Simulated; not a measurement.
# AlCo (Pm-3m): modes against uniaxial strain along [110]

Wanted: the shifts of the zone-centre modes of AlCo (Pm-3m) with strain.

Program: an electronic-structure code. Level of theory: DFT PBEsol, scalar-relativistic, plane waves, PAW; PAW set soft_1. Results are calculated unless marked as measured.

## (1) Starting point

Symmetry: Pm-3m, No. 221, cubic system. Conventional cell: a = 2.819 Å, b = 2.819 Å, c = 2.819 Å, α = 90.00°, β = 90.00°, γ = 90.00°. Nearest to Al lie 8 Co at 2.44 Å. Co has 8 Al at 2.44 Å nearest. Farther neighbours are not listed.

## (2) Bringing the structure to rest

Harmonic phonons are second derivatives at a point where the forces vanish, and they are wanted at zero stress, so atoms and cell are relaxed first.

Contents of input.yaml:

```yaml
crystal:
  lattice:
    - [2.81940321, 0.0, 0.0]
    - [0.0, 2.81940321, 0.0]
    - [0.0, 0.0, 2.81940321]
  atoms:
    - { symbol: Al, position: [0.0, 0.0, 0.0] }
    - { symbol: Co, position: [0.5, 0.5, 0.5] }
kpoints:
  mp_grid: { grid: [14, 14, 14] }
hamiltonian:
  xc: pbesol
  pseudopotentials: { kind: paw, paw: { folder: soft_1 }, xc_functional: pbe }
scf:
  occupations: { method: gaussian, width: 0.1 }
output:
  forces: true
  stress: true
  eigenvalues: true
relax:
  adjacent_minimum: "off"
  f_tol: 0.005
  max_steps: 80
  cell: { stress_tol: 0.05 }
```

The run is started by

```sh
dft run input.yaml --threads 4 --pin off --max-ram 10240MiB --backend cpu --events-out ev --progress --plain --runs-dir out
```

Numbers of over 12 decimals in the logs are rounded to 6 here.

What it wrote:

```text
Engine: dft, aarch64-unknown-linux-gnu
Pseudopotentials: kind: paw
Pseudopotential: Al, paw, valence charge 3, recommended cutoff 420 eV (normal), soft_1/Al.paw
Pseudopotential: Co, paw, valence charge 17, recommended cutoff 420 eV (normal), soft_1/Co.paw
Functional definition: PBEsol
  exchange = pbesol_x
  correlation = pbesol_c
Crystal: 2 atoms, lattice volume = 22.412 Å³
Basis set: ecut = 420 eV, 461 PW (Γ), exchange–correlation on 40×40×40 points (8 copies of the dense FFT grid, shifted against one another)
Bands: 14, of which v1, the nominal top of the filled ones, is band 10 counted from 1 (9 counted from 0)
Symmetry: 48 space group operations
Space group: Pm-3m (ITA 221), of the structure as read, at distance tolerance 2.8e-5 Å
k-points: 120 of 2744
Non-local potential: Al, projectors of the file, l = 0: 2, l = 1: 2, l = 2: 1
Non-local potential: Co, projectors of the file, l = 0: 3, l = 1: 2, l = 2: 3, l = 3: 1
PAW form: soft (Blöchl's): semilocal exchange-correlation on the pseudo side does not see the compensation charge
PAW frozen core: Al, regenerated for the run's functional, and the local potential with it (the file was generated under x = pbe(κ = 0.804, μ = 0.219515), c = pbe(β = 0.066725))
PAW frozen core: Co, regenerated for the run's functional, and the local potential with it (the file was generated under x = pbe(κ = 0.804, μ = 0.219515), c = pbe(β = 0.066725))
PAW one-centre angular grid: Al, 110 points (default); XC on 64 Gauss nodes
PAW one-centre angular grid: Co, 590 points (default); XC on 64 Gauss nodes
Initial density: superposition of atomic densities (chi_scale 0.1, normalization cell, long waves kept (reshape's long-wave potential 0.00 eV rms))
Initial wavefunctions: pseudopotential atomic-orbital guess
Functional: x = pbesol(κ = 0.804, μ = 0.123457), c = pbesol(β = 0.046)
SCF iter   1: F=—  HF=-5618.994097 eV  |F-HF|=—  |Δ(HF+E_count)|=         —  Δρ=6.93e-2  dr2=9.17e-1  ethr=3.10e-3  ⟨swp⟩=4.1  Hψ=7736  notcnv=0
preconditioner: auto → none  [metal: Δε(μ)=0.079 eV  Ē_g=8.725 eV  σ=0.100 eV  W_gap=0.41  n_scr=6 (ndim 8)  ℏωp=27.2 eV  f_vac=0.000  D(μ)=0.61/eV (n_scr^D=0)  sad-step TF]
SCF iter   2: F=—  HF=-5618.979806 eV  |F-HF|=—  |Δ(HF+E_count)|=   1.43e-2  Δρ=7.49e-2  dr2=1.10e0  ethr=3.10e-3  ⟨swp⟩=1.0  Hψ=2644  notcnv=0
SCF iter   3: F=—  HF=-5618.789151 eV  |F-HF|=—  |Δ(HF+E_count)|=   1.91e-1  Δρ=1.38e-2  dr2=3.69e-2  ethr=3.10e-3  ⟨swp⟩=2.2  Hψ=2317  notcnv=0
SCF iter   4: F=—  HF=-5618.782590 eV  |F-HF|=—  |Δ(HF+E_count)|=   6.56e-3  Δρ=5.56e-3  dr2=5.25e-3  ethr=1.85e-4  ⟨swp⟩=1.2  Hψ=2564  notcnv=0  defer=8
SCF iter   5: F=—  HF=-5618.781528 eV  |F-HF|=—  |Δ(HF+E_count)|=   1.06e-3  Δρ=6.92e-4  dr2=9.75e-5  ethr=2.63e-5  ⟨swp⟩=1.1  Hψ=1724  notcnv=0  defer=8
SCF iter   6: F=—  HF=-5618.781516 eV  |F-HF|=—  |Δ(HF+E_count)|=   1.15e-5  Δρ=6.15e-5  dr2=5.05e-7  ethr=4.87e-7  ⟨swp⟩=2.2  Hψ=2202  notcnv=0  defer=8
SCF iter   7: F=-5618.781516 eV  HF=-5618.781516 eV  |F-HF|=6.97e-9  |Δ(HF+E_count)|=   2.87e-7  Δρ=6.80e-6  dr2=7.51e-9  ethr=5.00e-10  ⟨swp⟩=5.6  Hψ=7733  notcnv=0
SCF 1 converged in 7 iterations: F = -5618.781516 eV  dr2 = 7.51e-9
  greatest PAW one-centre occupation: 1.001 electrons in one spin orbital (limit 2), on the Co atom at site 1 (counted from 0), in its partial waves of l = 1
relax step   1: F+E_penalty+E_count = -5618.78151591 eV  Δ(F+E_penalty+E_count) = +0.000e0 eV  max|allowed force component| = 8.848e-29 eV/Å  Δτ_max = 0.0000 Å  P = +0.625 GPa  Ω = 22.412 Å³  (7 SCF iters, dr2 threshold 1.00e-7 eV, accepted)
Crystal: 2 atoms, lattice volume = 22.451 Å³
Initial density: handed on by an earlier stage of this run
Initial wavefunctions: those handed on with the density
iter 1 solved again at ethr=1.51e-8 eV; its pass at ethr=3.10e-3 eV (dr2=3.03e-6 eV) is discarded
SCF iter   1: F=—  HF=-5618.781583 eV  |F-HF|=—  |Δ(HF+E_count)|=         —  Δρ=1.58e-4  dr2=3.81e-6  ethr=1.51e-8  ⟨swp⟩=2.0  Hψ=9605  notcnv=0
preconditioner: auto → none  [metal: Δε(μ)=0.071 eV  Ē_g=8.499 eV  σ=0.100 eV  W_gap=0.35  n_scr=6 (ndim 8)  ℏωp=27.1 eV  f_vac=0.000  D(μ)=0.67/eV (n_scr^D=6)]
SCF iter   2: F=—  HF=-5618.781610 eV  |F-HF|=—  |Δ(HF+E_count)|=   2.73e-5  Δρ=4.08e-5  dr2=2.38e-7  ethr=1.51e-8  ⟨swp⟩=1.3  Hψ=1819  notcnv=0
iter 3 did not close the SCF: its close was put off for the readings that it lacked (scf_convergence_deferred on its scf_iter line)
SCF iter   3: F=-5618.781610 eV  HF=-5618.781610 eV  |F-HF|=9.13e-9  |Δ(HF+E_count)|=   1.14e-7  Δρ=7.93e-6  dr2=8.70e-9  ethr=1.19e-9  ⟨swp⟩=2.0  Hψ=2339  notcnv=0
iter 4 did not close the SCF: its close was put off for the readings that it lacked (scf_convergence_deferred on its scf_iter line)
SCF iter   4: F=-5618.781610 eV  HF=-5618.781610 eV  |F-HF|=2.99e-10  |Δ(HF+E_count)|=   1.95e-9  Δρ=2.26e-6  dr2=6.21e-10  ethr=4.35e-11  ⟨swp⟩=2.4  Hψ=2566  notcnv=0
iter 5 did not close the SCF: its close was put off for the readings that it lacked (scf_convergence_deferred on its scf_iter line)
SCF iter   5: F=-5618.781610 eV  HF=-5618.781610 eV  |F-HF|=0.00e0  |Δ(HF+E_count)|=  2.91e-11  Δρ=7.47e-8  dr2=6.24e-13  ethr=3.10e-12  ⟨swp⟩=1.0  Hψ=1695  notcnv=0
SCF iter   6: F=-5618.781610 eV  HF=-5618.781610 eV  |F-HF|=0.00e0  |Δ(HF+E_count)|=    0.00e0  Δρ=6.45e-9  dr2=6.26e-15  ethr=1.00e-12  ⟨swp⟩=1.0  Hψ=3844  notcnv=0
SCF 2 converged in 6 iterations: F = -5618.781610 eV  dr2 = 6.26e-15
relax step   2: F+E_penalty+E_count = -5618.78160979 eV  Δ(F+E_penalty+E_count) = -9.387e-5 eV  max|allowed force component| = 2.284e-30 eV/Å  Δτ_max = 0.0000 Å  P = +0.277 GPa  Ω = 22.451 Å³  energy of the carried Pulay correction = -1.820e-5 eV  (6 SCF iters, dr2 threshold 2.00e-7 eV, accepted)
Crystal: 2 atoms, lattice volume = 22.483 Å³
iter 1 solved again at ethr=1.03e-8 eV; its pass at ethr=3.10e-3 eV (dr2=2.06e-6 eV) is discarded
SCF iter   1: F=—  HF=-5618.781595 eV  |F-HF|=—  |Δ(HF+E_count)|=         —  Δρ=1.30e-4  dr2=2.56e-6  ethr=1.03e-8  ⟨swp⟩=2.0  Hψ=9608  notcnv=0
preconditioner: auto → none  [metal: Δε(μ)=0.072 eV  Ē_g=8.488 eV  σ=0.100 eV  W_gap=0.36  n_scr=6 (ndim 8)  ℏωp=27.1 eV  f_vac=0.000  D(μ)=0.68/eV (n_scr^D=6)]
iter 2 did not close the SCF: its close was put off for the readings that it lacked (scf_convergence_deferred on its scf_iter line)
SCF iter   2: F=-5618.781623 eV  HF=-5618.781623 eV  |F-HF|=1.31e-7  |Δ(HF+E_count)|=   2.75e-5  Δρ=3.32e-5  dr2=1.54e-7  ethr=1.03e-8  ⟨swp⟩=1.5  Hψ=1932  notcnv=0
iter 3 did not close the SCF: its close was put off for the readings that it lacked (scf_convergence_deferred on its scf_iter line)
SCF iter   3: F=-5618.781623 eV  HF=-5618.781623 eV  |F-HF|=5.30e-9  |Δ(HF+E_count)|=   8.22e-8  Δρ=6.33e-6  dr2=5.36e-9  ethr=7.68e-10  ⟨swp⟩=2.0  Hψ=2371  notcnv=0
iter 4 did not close the SCF: its close was put off for the readings that it lacked (scf_convergence_deferred on its scf_iter line)
SCF iter   4: F=-5618.781623 eV  HF=-5618.781623 eV  |F-HF|=2.20e-10  |Δ(HF+E_count)|=   1.43e-9  Δρ=1.90e-6  dr2=4.43e-10  ethr=2.68e-11  ⟨swp⟩=2.2  Hψ=2532  notcnv=0
iter 5 did not close the SCF: its close was put off for the readings that it lacked (scf_convergence_deferred on its scf_iter line)
SCF iter   5: F=-5618.781623 eV  HF=-5618.781623 eV  |F-HF|=1.82e-12  |Δ(HF+E_count)|=  2.36e-11  Δρ=4.40e-8  dr2=2.08e-13  ethr=2.22e-12  ⟨swp⟩=1.1  Hψ=1701  notcnv=0
SCF iter   6: F=-5618.781623 eV  HF=-5618.781623 eV  |F-HF|=1.82e-12  |Δ(HF+E_count)|=  1.82e-12  Δρ=4.52e-9  dr2=2.76e-15  ethr=1.00e-12  ⟨swp⟩=1.0  Hψ=3842  notcnv=0
SCF 3 converged in 6 iterations: F = -5618.781623 eV  dr2 = 2.76e-15
relax step   3: F+E_penalty+E_count = -5618.78162289 eV  Δ(F+E_penalty+E_count) = -1.311e-5 eV  max|allowed force component| = 3.517e-30 eV/Å  Δτ_max = 0.0000 Å  P = +0.001 GPa  Ω = 22.483 Å³  energy of the carried Pulay correction = -3.272e-5 eV  (6 SCF iters, dr2 threshold 1.92e-7 eV, accepted)
Initial wavefunctions: pseudopotential atomic-orbital guess (no wavefunctions were taken with the density)
iter 1 solved again at ethr=1.39e-8 eV; its pass at ethr=3.10e-3 eV (dr2=2.78e-6 eV) is discarded
SCF iter   1: F=—  HF=-5618.781622 eV  |F-HF|=—  |Δ(HF+E_count)|=         —  Δρ=3.73e-6  dr2=1.08e-9  ethr=1.39e-8  ⟨swp⟩=3.0  Hψ=12738  notcnv=0
preconditioner: auto → none  [metal: Δε(μ)=0.071 eV  Ē_g=8.488 eV  σ=0.100 eV  W_gap=0.35  n_scr=6 (ndim 8)  ℏωp=27.1 eV  f_vac=0.000  D(μ)=0.68/eV (n_scr^D=6)]
SCF iter   2: F=—  HF=-5618.781648 eV  |F-HF|=—  |Δ(HF+E_count)|=   2.60e-5  Δρ=1.96e-6  dr2=1.93e-10  ethr=5.41e-12  ⟨swp⟩=2.0  Hψ=2911  notcnv=0
iter 3 did not close the SCF: its close was put off for the readings that it lacked (scf_convergence_deferred on its scf_iter line)
SCF iter   3: F=-5618.781648 eV  HF=-5618.781648 eV  |F-HF|=1.00e-11  |Δ(HF+E_count)|=  9.64e-11  Δρ=5.41e-7  dr2=1.37e-11  ethr=1.00e-12  ⟨swp⟩=2.8  Hψ=2442  notcnv=0
iter 4 did not close the SCF: its close was put off for the readings that it lacked (scf_convergence_deferred on its scf_iter line)
SCF iter   4: F=-5618.781648 eV  HF=-5618.781648 eV  |F-HF|=9.09e-13  |Δ(HF+E_count)|=  1.18e-11  Δρ=9.09e-8  dr2=7.82e-13  ethr=1.00e-12  ⟨swp⟩=1.0  Hψ=1680  notcnv=0
iter 5 did not close the SCF: its close was put off for the readings that it lacked (scf_convergence_deferred on its scf_iter line)
SCF iter   5: F=-5618.781648 eV  HF=-5618.781648 eV  |F-HF|=9.09e-13  |Δ(HF+E_count)|=    0.00e0  Δρ=2.56e-8  dr2=3.11e-14  ethr=1.00e-12  ⟨swp⟩=1.0  Hψ=1680  notcnv=0
iter 6 did not close the SCF: its close was put off for the readings that it lacked (scf_convergence_deferred on its scf_iter line)
SCF iter   6: F=-5618.781648 eV  HF=-5618.781648 eV  |F-HF|=9.09e-13  |Δ(HF+E_count)|=  1.82e-12  Δρ=2.99e-9  dr2=1.67e-15  ethr=1.00e-12  ⟨swp⟩=1.0  Hψ=1680  notcnv=0
SCF iter   7: F=-5618.781648 eV  HF=-5618.781648 eV  |F-HF|=0.00e0  |Δ(HF+E_count)|=  1.82e-12  Δρ=1.22e-9  dr2=2.59e-16  ethr=1.00e-12  ⟨swp⟩=1.9  Hψ=4242  notcnv=0
SCF 4 converged in 7 iterations: F = -5618.781648 eV  dr2 = 2.59e-16
relax step   4: F+E_penalty+E_count = -5618.78164758 eV  Δ(F+E_penalty+E_count) = -2.469e-5 eV  max|allowed force component| = 1.611e-30 eV/Å  Δτ_max = 0.0000 Å  P = +0.003 GPa  Ω = 22.483 Å³  stress off target by 2.76e-3 GPa  SCF on the basis re-selected at this cell (its energy is not comparable with the rows above)  (7 SCF iters)
basis re-selected at this cell: Δ(F+E_penalty+E_count) = -2.469e-5 eV, ΔP = +0.001 GPa vs the last step (what re-selecting the basis moved, of the pressure what is left beyond the Pulay correction that the steps carried, after the strain that the cell walked since its last selection, with what the two solves' SCF thresholds leave and, on support functions, any second-order correction that the steps lacked; it is no m [...]
SCF converged after 7 iterations
Free energy (F): -5618.781648 eV
Harris-Foulkes:  -5618.781648 eV  (|F-HF|=0.00e0)
Internal energy: -5618.778269 eV  (E = F + TS)
E sigma→0 (E₀):  -5618.779958 eV
Entropy (-TS):   -0.003378 eV (-1.689 meV/atom)
Fermi energy:    14.859799 eV
--- Per-component energies (eV) ---
  E_band       = -276.501093
  E_kinetic    = 323.195129
  E_local      = -3456.899922  (includes V_loc(G=0)·N_el)
  E_nonlocal   = 450.211349
  E_hartree    = 1562.408162
  E_xc         = -131.757735
  E_vxc        = -151.246165  (∫ρ·V_xc dr)
  E_paw        = -2000.614351  (= ΣΔE_a)
  E_vpaw       = -566.577810  (= ΣTr[D̂ρ^β])
  E_aug_tail   = 0.000002  (compensation charges beyond the density's cutoff)
  E_ewald      = -2365.528461
  E_core_change = 0.207559  (= ΣΔE_core)
  E_smearing   = -0.003378  (= −TS)
  E_closure    = 0.000000  (closes the sum)
  Σ components = -5618.781648   (vs F -5618.781648, Δ=0.00e0)
--- Forces (eV/Å), atoms counted from 1 ---
  atom   1  Al     0.00000000     0.00000000     0.00000000
  atom   2  Co    -0.00000000     0.00000000    -0.00000000
  max |Σ_I F_I| component: 3.09e-30 eV/Å
--- Stress (GPa, compression-positive) ---
        0.002764      -0.000000       0.000000
       -0.000000       0.002764      -0.000000
        0.000000      -0.000000       0.002764
  P = ⅓ Tr σ = 0.0028 GPa (0.028 kbar)
--- Band table (eV; the first three rows and the last of 120) ---
  k-point 0: bands = [... 6 lower, 11.7175, 14.0008, 14.0008, 14.0008, 20.9327, 20.9327, 20.9327, 23.6878]
  k-point 1: bands = [... 6 lower, 11.7456, 13.9456, 13.9456, 14.0066, 19.9976, 21.0711, 21.0711, 23.6711]
  k-point 2: bands = [... 6 lower, 11.8257, 13.7981, 13.7981, 14.0231, 18.4451, 21.4690, 21.4690, 23.6219]
  k-point 119: bands = [... 6 lower, 10.7711, 14.6321, 14.6321, 17.1810, 17.1810, 17.1810, 19.2478, 20.3834]
--- Relaxed structure (3 steps of the walk, 3 accepted, 1 SCFs on fresh bases) ---
  F+E_penalty+E_count = -5618.78164758 eV   max|allowed force component| = 1.611e-30 eV/Å   (the final SCF, on the basis selected at the relaxed cell)
  cell:  # Å, volume = 22.4832 Å³
    - [2.822406, 0, 0]
    - [0, 2.822406, 0]
    - [0.0, 0, 2.822406]
  atoms:
    - { symbol: Al, position: [0, 0, 0] }
    - { symbol: Co, position: [0.5, 0.5, 0.5] }
```

The job ended after 3 s (4 threads of Arm Neoverse V1, shared host; peak memory 0.34 GiB; 10 s of CPU time).

This run has no spin polarisation, although Co can carry a moment.

Relaxation path:

```csv
step,energy less that of the first step (eV),largest force component (eV/Å),pressure (GPa),volume (Å³)
1,0.0000,0.0000,0.62,22.41
2,-0.0001,0.0000,0.28,22.45
3,-0.0001,0.0000,0.00,22.48
4*,-0.0001,0.0000,0.00,22.48
```

Relaxation steps marked * repeat the geometry before them on a plane-wave basis chosen anew for their cell, so energy and pressure can jump there.

Forces are held to the 48 operations that the run works with; a distortion that breaks them can't arise in this run.

```csv
"conventional cell, symmetrised",before,after,change
a (Å),2.819,2.822,+0.1 %
b (Å),2.819,2.822,+0.1 %
c (Å),2.819,2.822,+0.1 %
volume (Å³/atom),11.21,11.24,+0.3 %
```

The relaxed structure:

```xyz
2
Lattice="2.8224 0.0000 0.0000 0.0000 2.8224 0.0000 0.0000 0.0000 2.8224" Properties=species:S:1:pos:R:3 pbc="T T T"
Al    0.0000    0.0000    0.0000
Co    1.4112    1.4112    1.4112
```

Numbers from this step:

```yaml
pressure: 0.002764 GPa
volume_per_atom: 11.24 Å³
gap_on_the_k_mesh: 0 eV
```

In this step the volume went from 11.21 to 11.24 Å³/atom.

## (3) Tight relaxation

Phonons need small forces and stress, so the relaxation is finished with tight tolerances on 16×16×16 k points.

input.yaml, the sections that differ from step 2:

```yaml
crystal:
  lattice:
    - [2.822406486, 0.0, 0.0]
    - [0.0, 2.822406486, 0.0]
    - [0.0, 0.0, 2.822406486]
  atoms:
    - { symbol: Al, position: [0.0, 0.0, 0.0] }
    - { symbol: Co, position: [0.5, 0.5, 0.5] }
kpoints:
  mp_grid: { grid: [16, 16, 16] }
scf:
  occupations: { method: methfessel_paxton, width: 0.2 }
relax:
  adjacent_minimum: "off"
  f_tol: 0.001
  max_steps: 60
  cell: { stress_tol: 0.01 }
# hamiltonian, output: as in step 2
```

What it wrote:

```text
[...]
Crystal: 2 atoms, lattice volume = 22.483 Å³
Basis set: ecut = 420 eV, 461 PW (Γ), exchange–correlation on 40×40×40 points (8 copies of the dense FFT grid, shifted against one another)
Bands: 14, of which v1, the nominal top of the filled ones, is band 10 counted from 1 (9 counted from 0)
Symmetry: 48 space group operations
[...]
k-points: 165 of 4096
[...]
k-point 164: bands = [... 6 lower, 10.7726, 14.6327, 14.6327, 17.1846, 17.1846, 17.1846, 19.2535, 20.3869]
--- Relaxed structure (3 steps of the walk, 3 accepted, 1 SCFs on fresh bases) ---
[...]
cell:  # Å, volume = 22.4785 Å³
    - [2.822209, 0, 0]
    - [0, 2.822209, 0.0]
    - [0, 0.0, 2.822209]
  atoms:
    - { symbol: Al, position: [0, 0, 0] }
    - { symbol: Co, position: [0.5, 0.5, 0.5] }
[key lines of the parts left out:]
SCF converged after 5 iterations
Free energy (F): -5618.777913 eV
Fermi energy:    14.862561 eV
P = ⅓ Tr σ = 0.0005 GPa (0.005 kbar)
```

Wall time 3.5 s (4 threads); peak memory 0.36 GiB; 12 s of CPU time.

Little changed from the start: no atom moved by 0.005 Å and no cell edge by 0.1 %.

Numbers from this step:

```yaml
pressure: 5.47e-4 GPa
```

The forces vanish by symmetry and the pressure is 0.001 GPa, within the tolerances set. The cell now holds 11.24 Å³/atom.

## (4) Modes at rest

Phonons follow from the second derivative of the energy, found here by linear response.

The modes at rest are the reference of the series.

input.yaml, the sections that differ from step 3:

```yaml
crystal:
  lattice:
    - [2.8222089274, 0.0, 0.0]
    - [0.0, 2.8222089274, 0.0]
    - [0.0, 0.0, 2.8222089274]
  atoms:
    - { symbol: Al, position: [0.0, 0.0, 0.0] }
    - { symbol: Co, position: [0.5, 0.5, 0.5] }
output:
  eigenvalues: true
phonons:
  method: dfpt
# kpoints, hamiltonian, scf: as in step 3
# relax: removed
```

What it wrote:

```text
[...]
Crystal: 2 atoms, lattice volume = 22.479 Å³
Basis set: ecut = 420 eV, 461 PW (Γ), exchange–correlation on 40×40×40 points (8 copies of the dense FFT grid, shifted against one another)
Bands: 14, of which v1, the nominal top of the filled ones, is band 10 counted from 1 (9 counted from 0)
Symmetry: 48 space group operations
k-points: 405 of 4096 (irreducible under 8 space group operations, time reversal used)
[...]
SCF iter   1: F=—  HF=-5618.992145 eV  |F-HF|=—  |Δ(HF+E_count)|=         —  Δρ=7.01e-2  dr2=9.44e-1  ethr=3.10e-3  ⟨swp⟩=4.1  Hψ=25778  notcnv=0
[...]
SCF iter   9: F=-5618.777913 eV  HF=-5618.777913 eV  |F-HF|=9.09e-13  |Δ(HF+E_count)|=  2.46e-11  S|Δr|=    0.00e0  Δρ=4.65e-8  dr2=4.31e-13  ethr=1.00e-12  ⟨swp⟩=5.1  Hψ=23063  notcnv=0
SCF 1 converged in 9 iterations: F = -5618.777913 eV  dr2 = 4.31e-13
[...]
DFPT response loops at Γ: preconditioner auto → Kerker (q_TF=auto, 2.676 Å⁻¹) (partly filled bands, converged f_vac=0.000); β = 1.00, the filter's whole step (`scf.mixing.beta` (0.50) is not read by the response loops under this deck's `scf.mixing.preconditioner`; to damp them name `kerker` or `kerker_dos`, under which they read `scf.mixing.beta`, and type it under 1.00, their step now; both keys bind the ground state too); Broyden in place of MSR1
SCF converged after 9 iterations
[...]
Free energy (F): -5618.777913 eV
[...]
Internal energy: -5618.779781 eV  (E = F + TS)
E sigma→0 (E₀):  -5618.778380 eV
Entropy (-TS):   0.001868 eV (0.934 meV/atom)
Fermi energy:    14.862562 eV
[...]
--- Band table (eV; the first three rows and the last of 405) ---
  k-point 0: bands = [... 6 lower, 11.7182, 14.0017, 14.0017, 14.0017, 20.9375, 20.9375, 20.9375, 23.6916]
  k-point 1: bands = [... 6 lower, 11.7398, 13.9592, 13.9592, 14.0062, 20.1818, 21.0437, 21.0437, 23.6788]
  k-point 2: bands = [... 6 lower, 11.8020, 13.8425, 13.8425, 14.0191, 18.8392, 21.3520, 21.3520, 23.6409]
  k-point 404: bands = [... 6 lower, 10.7726, 14.6327, 14.6327, 17.1846, 17.1846, 17.1846, 19.2535, 20.3869]
--- Phonons (Γ-DFPT): 2 representative perturbations + reference, on 405 of 4096 k-points (Σ response iterations 6) ---
  k mesh reduced under 8 symmetry operations, with k and −k counted as one. Each operation leaves every solved perturbation unchanged. A smaller set is not used because it would not reduce the number of displacements times k-points to solve
  ASR residual: 2.139e-5 → 0.000e0 eV/Å²; symmetrization residual: 2.032e-6 eV/Å²
  ASR residual per site (eV/Å²): 1.52e-6 2.14e-5
  Γ frequencies (cm⁻¹): 0.00 0.00 0.00 339.92 339.92 339.92
  non-analytic LO–TO correction: not included (Born effective charges unavailable; polar crystals: no LO–TO splitting at Γ)
```

The job ended after 8.8 s (4 threads; peak memory 0.66 GiB; 32 s of CPU time).

Numbers from this step:

```yaml
sum_rule_residual_before_enforcement: 2.14e-5 eV/Å²
point_group: m-3m
highest_optical_mode_at_the_zone_centre_no_lo_to_term: 339.9 cm⁻¹
lowest_optical_zone_centre_mode: 339.9 cm⁻¹
```

Patterns of degenerate modes are one choice out of their space. Modes at Γ, with each element's share of the kinetic energy:

```csv
mode,frequency (cm⁻¹),symmetry,Al %,Co %
1,0.0,acoustic,31,69
2,0.0,acoustic,31,69
3,0.0,acoustic,31,69
4,339.9,T1u,69,31
5,339.9,T1u,69,31
6,339.9,T1u,69,31
```

Displacements in mode 6 (339.9 cm⁻¹), the largest set to 1:
```
Al1  0.00  1.00  0.00
Co2  0.00 -0.46  0.00
```

Before it was imposed, the acoustic sum rule was missed by 2.1e-5 eV/Å². Small misses are needed for a sound result but don't prove that mesh and cutoff are converged. The lowest optical mode is real, 340 cm⁻¹.

(Part 1 of 2 ends here.)

[Logs are printed without paths, hosts, clocks, repeated set-up lines and the standing remarks that a program may print on its own settings, such as how far it seeks lower states.]

[Hosts, paths, dates, database ids (printed as entryN), source tags and the programs' standing remarks are cut or masked in the printed files.]
